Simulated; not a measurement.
Structure types of TlBr were relaxed at one common pressure (all-electron LAPW under PBE, scalar-relativistic, no spin polarisation, zero temperature). They take these volumes:

```
          type  space group  V (Å³/atom)
      rocksalt        Fm-3m        18.98
          CsCl        Pm-3m        17.42
    zincblende        F-43m        22.58
distorted NiAs     P6_3/mmc        17.38
  distorted WC        P-6m2        17.27
```

Question: At about which pressure, and is the densest type also the lowest in enthalpy?

Answer: 64 GPa. The densest is distorted WC, and it is 161 meV/atom above CsCl: its gain in pV doesn't pay for its higher energy here.

Cost: 5 timed runs behind this (inputs of 2 to 4 atoms) needed 91 s to 4.7 min of wall time each (median 1.7 min), on one thread of Arm Neoverse V2. The hosts were shared, and the program was a development build.
